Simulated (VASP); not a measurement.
# Zn: training a machine-learned force field on the fly

Zn, P6_3/mmc (no. 194), 16 atoms in the cell. PBE, on-the-fly training of a machine-learned force field; PAW potentials Zn (PBE set).

Ensemble: NpT.

## Input

INCAR.step1:
```
SYSTEM = Zn
ALGO = Fast
EDIFF = 1E-5
ENCUT = 360
GGA = PE
IBRION = 0
ISIF = 3
ISMEAR = -1
ISYM = 0
KPAR = 8
LANGEVIN_GAMMA = 10
LANGEVIN_GAMMA_L = 10
LASPH = .True.
LCHARG = .False.
LREAL = Auto
LWAVE = .False.
MDALGO = 3
ML_LMLFF = .True.
ML_MODE = train
NELM = 60
NSW = 2500
PMASS = 100
POTIM = 3.0
PREC = Normal
RANDOM_SEED = 868457 0 0
SIGMA = 0.054
TEBEG = 186
TEEND = 809
```

INCAR.step2, as INCAR.step1 but for:
```
- NSW = 2500
- TEBEG = 186
- TEEND = 809
+ NSW = 1250
+ TEBEG = 1316
+ TEEND = 1316
```

INCAR.step3, as INCAR.step2 but for:
```
- NSW = 1250
- TEEND = 1316
+ NSW = 2500
+ TEEND = 658
```

INCAR.step4:
```
SYSTEM = Zn
ALGO = Fast
EDIFF = 1E-5
ENCUT = 360
GGA = PE
ISMEAR = -1
ISYM = 0
KPAR = 8
LASPH = .True.
LCHARG = .False.
LREAL = Auto
LWAVE = .False.
ML_LMLFF = .True.
ML_MODE = refit
NELM = 60
PREC = Normal
SIGMA = 0.054
```

KPOINTS:
```
k-points
0
Gamma
  3 2 3
```

ICONST:
```
LA 1 2 0
LA 1 3 0
LA 2 3 0
LR 1 0
LR 2 0
LR 3 0
S 1 0 0 0 0 0 0
S 0 1 0 0 0 0 0
S 0 0 1 0 0 0 0
S 0 0 0 1.7320508 -1 0 0
S 0 0 0 0.92996255 0 -1 0
```

POSCAR.step1:
```
Zn
1.0
    5.3400000000      0.0000000000      0.0000000000
    0.0000000000      9.2491513124      0.0000000000
    0.0000000000      0.0000000000      4.9660000000
Zn
16
Direct
    0.2500000000      0.0833333333      0.7500000000
    0.2500000000      0.5833333333      0.7500000000
    0.7500000000      0.0833333333      0.7500000000
    0.7500000000      0.5833333333      0.7500000000
    0.0000000001      0.3333333333      0.7500000000
    0.0000000001      0.8333333333      0.7500000000
    0.5000000000      0.3333333333      0.7500000000
    0.5000000000      0.8333333333      0.7500000000
    0.0000000000      0.1666666667      0.2500000000
    0.0000000000      0.6666666667      0.2500000000
    0.5000000000      0.1666666667      0.2500000000
    0.5000000000      0.6666666667      0.2500000000
    0.2500000000      0.4166666666      0.2500000000
    0.2500000000      0.9166666666      0.2500000000
    0.7500000000      0.4166666666      0.2500000000
    0.7500000000      0.9166666666      0.2500000000
```

Commands (each step's output is kept before the next begins):
```
cat potpaw_PBE.64/Zn/POTCAR > POTCAR
cp INCAR.step1 INCAR
cp POSCAR.step1 POSCAR
mpirun -np 8 vasp_std > vasp.out
cp ML_ABN ../ML_AB1
cp ML_ABN ML_AB
cp INCAR.step2 INCAR
mpirun -np 8 vasp_std > vasp.out
cp ML_ABN ../ML_AB1
cp CONTCAR POSCAR
cp ML_ABN ML_AB
cp INCAR.step3 INCAR
mpirun -np 8 vasp_std > vasp.out
cp ML_ABN ../ML_AB1
cp ML_FFN ../ML_FFB
cp ML_ABN ML_AB
cp INCAR.step4 INCAR
mpirun -np 8 vasp_std > vasp.out
cp ML_FFN ../ML_FF
```

## Result

- Force error on the training data (eV/Å): 0.0509
- Energy error on the training data (eV/atom): 0.00764
- Steps with first-principles forces: 276
- Steps in all: 6250

Stages of the training:

| From (K) | To (K) | Steps | With first-principles forces | Force error (eV/Å) |
|---|---|---|---|---|
| 186 | 809 | 2500 | 147 | 0.0450 |
| 1316 | 1316 | 1250 | 66 | 0.0472 |
| 1316 | 658 | 2500 | 63 | 0.0496 |

ICONST holds the cell's shape from the second stage on; the first runs without it.

The force field was trained in 6250 steps, 276 of them with a first-principles calculation.

Limits: the cell is only 5.0 Å across, so each atom moves in step with near copies of itself.

VASP 6.6.1 took 7946 s on 8 cores (Intel Xeon 6975P-C (Granite Rapids)), a shared host.
